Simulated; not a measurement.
An input:

```yaml
crystal:
  lattice:
    - [4.1028774951, 0.0, 0.0]
    - [-2.0514387475, 3.5531961394, 0.0]
    - [0.0, 0.0, 13.4207405108]
  atoms:
    - { symbol: Sr, position: [0.0, 0.0, 1.0] }
    - { symbol: Sr, position: [0.0, 0.0, 0.5] }
    - { symbol: Sr, position: [0.3333333333, 0.6666666667, 0.25] }
    - { symbol: Sr, position: [0.6666666667, 0.3333333333, 0.75] }
hamiltonian:
  xc: lda
  pseudopotentials:
    kind: paw
    paw:
      Sr: "pseudopotentials/Sr.paw"
basis:
  ecutwfc: 420
  fft_grid_basis: typed
kpoints:
  mp_grid: { grid: [12, 12, 3], shift: [0, 0, 0] }
magnetization:
  spin_polarized: false
scf:
  occupations: { method: fermi_dirac, width: 0.1 }
```

Output

```
Warning: the record states the generating functional pbe (its physics header spells it `PBE`), which answers neither for hamiltonian.xc's functional nor for the lda family's — results may be inconsistent (PPs are generated against a specific XC)
Engine: dft, aarch64-unknown-linux-gnu
Pseudopotentials: kind: paw
Pseudopotential: Sr, paw, valence charge 10, recommended cutoff 420 eV (normal) 
Functional definition: SPW92
  exchange = slater_x
  correlation = pw_c
Crystal: 4 atoms, lattice volume = 195.652 Å³
Basis set: ecut = 420 eV, 3825 PW (Γ)
Bands: 24, of which v1, the nominal top of the filled ones, is band 20 counted from 1 (19 counted from 0)
Symmetry: 24 space group operations
Space group: P63/mmc (ITA 194), of the structure as read, at distance tolerance 5.8e-5 Å
k-points: 38 of 432
Non-local potential: Sr, projectors of the file, l = 0: 3, l = 1: 2, l = 2: 2
PAW form: soft (Blöchl's): semilocal exchange-correlation on the pseudo side does not see the compensation charge
PAW frozen core: Sr, regenerated for the run's functional, and the local potential with it (the file was generated under x = pbe(κ = 0.804, μ = 0.2195149727645171), c = pbe(β = 0.06672455060314922))
PAW one-centre angular grid: Sr, 110 points (default); XC on 64 Gauss nodes
Initial density: superposition of atomic densities (neutral atoms: chi_scale 0, normalization atom), corrected by the library's trained network
Initial wavefunctions: pseudopotential atomic-orbital guess
Functional: x = slater, c = lda
SCF iter   1: F=—  HF=-13777.333260 eV  |F-HF|=—  |Δ(HF+E_count)|=         —  Δρ=3.62e-3  dr2=9.16e-3  ethr=1.77e-3  ⟨swp⟩=9.4  Hψ=10906  notcnv=0
automatic band count: the SCF goes on with 28 bands, as 24 were too few: the levels above may hold too much charge
SCF iter   2: F=—  HF=-13777.332565 eV  |F-HF|=—  |Δ(HF+E_count)|=   6.95e-4  Δρ=1.79e-3  dr2=2.93e-3  ethr=2.29e-5  ⟨swp⟩=2.4  Hψ=1925  notcnv=0
SCF iter   3: F=—  HF=-13777.332729 eV  |F-HF|=—  |Δ(HF+E_count)|=   1.64e-4  Δρ=2.94e-4  dr2=2.00e-4  ethr=7.32e-6  ⟨swp⟩=2.0  Hψ=1836  notcnv=0
SCF iter   4: F=—  HF=-13777.332742 eV  |F-HF|=—  |Δ(HF+E_count)|=   1.30e-5  Δρ=6.31e-5  dr2=1.40e-5  ethr=4.99e-7  ⟨swp⟩=2.2  Hψ=1229  notcnv=0
SCF iter   5: F=—  HF=-13777.332815 eV  |F-HF|=—  |Δ(HF+E_count)|=   7.33e-5  Δρ=3.74e-5  dr2=1.99e-6  ethr=3.49e-8  ⟨swp⟩=1.7  Hψ=1165  notcnv=0
SCF iter   6: F=—  HF=-13777.332815 eV  |F-HF|=—  |Δ(HF+E_count)|=   4.52e-7  Δρ=8.84e-6  dr2=1.18e-7  ethr=4.98e-9  ⟨swp⟩=2.5  Hψ=1526  notcnv=0
SCF iter   7: F=-13777.332814 eV  HF=-13777.332814 eV  |F-HF|=9.08e-10  |Δ(HF+E_count)|=   3.51e-8  Δρ=1.27e-6  dr2=2.33e-9  ethr=2.50e-10  ⟨swp⟩=3.0  Hψ=2064  notcnv=0
SCF 1 converged in 7 iterations: F = -13777.332814 eV  dr2 = 2.33e-9
SCF converged after 7 iterations
Free energy (F): -13777.332814 eV
Harris-Foulkes:  -13777.332814 eV  (|F-HF|=9.08e-10)
Internal energy: -13777.163545 eV  (E = F + TS)
E sigma→0 (E₀):  -13777.248180 eV
Entropy (-TS):   -0.169270 eV (-42.317 meV/atom)
Fermi energy:    5.692056 eV
--- Per-component energies (eV) ---
  E_band       = -511.479104
  E_kinetic    = 970.171693
  E_local      = -2971.264266  (includes V_loc(G=0)·N_el)
  E_nonlocal   = 828.459255
  E_hartree    = 735.985999
  E_xc         = -678.491071
  E_vxc        = -636.993335  (∫ρ·V_xc dr)
  E_paw        = -10388.777700  (= ΣΔE_a)
  E_vpaw       = -173.822793  (= ΣTr[D̂ρ^β])
  E_aug_tail   = -0.000006  (compensation charges beyond the density's cutoff)
  E_ewald      = -2274.423989
  E_core_change = 1.176542  (= ΣΔE_core)
  E_smearing   = -0.169270  (= −TS)
  E_closure    = -0.000000  (closes the sum)
  Σ components = -13777.332814   (vs F -13777.332814, Δ=0.00e0)
```

The run behind this (4 atoms in its input) took 4 s (wall time) on 2 threads (processor not recorded). The program was a development build.
